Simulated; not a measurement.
input.yaml

```yaml
crystal:
  lattice:
    - [3.20724444, 0.0, 0.0]
    - [0.0, 3.20724444, 0.0]
    - [0.0, 0.0, 3.20724444]
  atoms:
    - { symbol: Lu, position: [0.0, 0.0, 0.0] }
hamiltonian:
  xc: pbe
  pseudopotentials:
    kind: paw
    paw:
      Lu: "pseudopotentials/Lu.paw"
basis:
  ecutwfc: 420
  fft_grid_basis: typed
kpoints:
  mp_grid: { grid: [16, 16, 16], shift: [0, 0, 0] }
magnetization:
  spin_polarized: false
scf:
  occupations: { method: fermi_dirac, width: 0.1 }
```

and its output:

```
Engine: dft, x86_64-unknown-linux-gnu
Pseudopotentials: kind: paw
Pseudopotential: Lu, paw, valence charge 25, recommended cutoff 420 eV (normal) 
Functional definition: PBE
  parameter kappa = 0.804
  parameter beta = 0.06672455060314922
  exchange = pbe_x(kappa = kappa, mu = beta*pi^2/3)
  correlation = pbe_c(beta = beta)
Crystal: 1 atoms, lattice volume = 32.991 Å³
Basis set: ecut = 420 eV, 619 PW (Γ)
Bands: 17, of which v1, the nominal top of the filled ones, is band 13 counted from 1 (12 counted from 0)
Symmetry: 48 space group operations
Space group: Pm-3m (ITA 221), of the structure as read, at distance tolerance 3.2e-5 Å
k-points: 165 of 4096
Non-local potential: Lu, projectors of the file, l = 0: 3, l = 1: 2, l = 2: 2, l = 3: 3
PAW form: soft (Blöchl's): semilocal exchange-correlation on the pseudo side does not see the compensation charge
PAW one-centre angular grid: Lu, 590 points (default); XC on 64 Gauss nodes
Initial density: superposition of atomic densities (neutral atoms: chi_scale 0, normalization atom), corrected by the library's trained network
Initial wavefunctions: pseudopotential atomic-orbital guess
Functional: x = pbe(κ = 0.804, μ = 0.2195149727645171), c = pbe(β = 0.06672455060314922)
SCF iter   1: F=—  HF=-14731.607138 eV  |F-HF|=—  |Δ(HF+E_count)|=         —  Δρ=2.56e-3  dr2=3.70e-3  ethr=1.77e-3  ⟨swp⟩=5.3  Hψ=15548  notcnv=0
SCF iter   2: F=—  HF=-14731.604315 eV  |F-HF|=—  |Δ(HF+E_count)|=   2.82e-3  Δρ=2.36e-3  dr2=1.85e-3  ethr=1.48e-5  ⟨swp⟩=3.4  Hψ=7957  notcnv=0
SCF iter   3: F=—  HF=-14731.602397 eV  |F-HF|=—  |Δ(HF+E_count)|=   1.92e-3  Δρ=9.21e-4  dr2=3.08e-4  ethr=7.40e-6  ⟨swp⟩=2.9  Hψ=5673  notcnv=0
SCF iter   4: F=—  HF=-14731.602245 eV  |F-HF|=—  |Δ(HF+E_count)|=   1.52e-4  Δρ=1.22e-4  dr2=2.25e-6  ethr=1.23e-6  ⟨swp⟩=2.5  Hψ=5378  notcnv=0
SCF iter   5: F=—  HF=-14731.602239 eV  |F-HF|=—  |Δ(HF+E_count)|=   5.75e-6  Δρ=6.04e-5  dr2=8.03e-7  ethr=8.98e-9  ⟨swp⟩=3.0  Hψ=6088  notcnv=0
SCF iter   6: F=—  HF=-14731.602238 eV  |F-HF|=—  |Δ(HF+E_count)|=   1.36e-6  Δρ=1.46e-5  dr2=1.22e-8  ethr=4.00e-10  ⟨swp⟩=3.2  Hψ=12070  notcnv=0
SCF iter   7: F=-14731.602238 eV  HF=-14731.602238 eV  |F-HF|=1.96e-8  |Δ(HF+E_count)|=   8.28e-8  Δρ=3.16e-6  dr2=5.52e-10  ethr=4.88e-11  ⟨swp⟩=4.3  Hψ=9591  notcnv=0
SCF 1 converged in 7 iterations: F = -14731.602238 eV  dr2 = 5.52e-10
SCF converged after 7 iterations
Free energy (F): -14731.602238 eV
Harris-Foulkes:  -14731.602238 eV  (|F-HF|=1.96e-8)
Internal energy: -14731.538350 eV  (E = F + TS)
E sigma→0 (E₀):  -14731.570294 eV
Entropy (-TS):   -0.063887 eV (-63.887 meV/atom)
Fermi energy:    11.866823 eV
--- Per-component energies (eV) ---
  E_band       = -60.774420
  E_kinetic    = 416.448481
  E_local      = -7156.612464  (includes V_loc(G=0)·N_el)
  E_nonlocal   = 577.779921
  E_hartree    = 3003.316402
  E_xc         = -216.863720
  E_vxc        = -256.535722  (∫ρ·V_xc dr)
  E_paw        = -7374.767827  (= ΣΔE_a)
  E_vpaw       = 351.511441  (= ΣTr[D̂ρ^β])
  E_aug_tail   = 0.000035  (compensation charges beyond the density's cutoff)
  E_ewald      = -3980.839178
  E_smearing   = -0.063887  (= −TS)
  E_closure    = 0.000000  (closes the sum)
  Σ components = -14731.602238   (vs F -14731.602238, Δ=0.00e0)
```

Command:

```sh
dft run input.yaml --threads 1 --pin off --max-ram 3584MiB --backend cpu --events-out ev --progress --plain --runs-dir out
```

On 1 thread of Intel(R) Xeon(R) Platinum 8259CL CPU @ 2.50GHz (Skylake/Cascade Lake) (shared host) this took about 7.8 s of wall time and 7.8 s of CPU time.
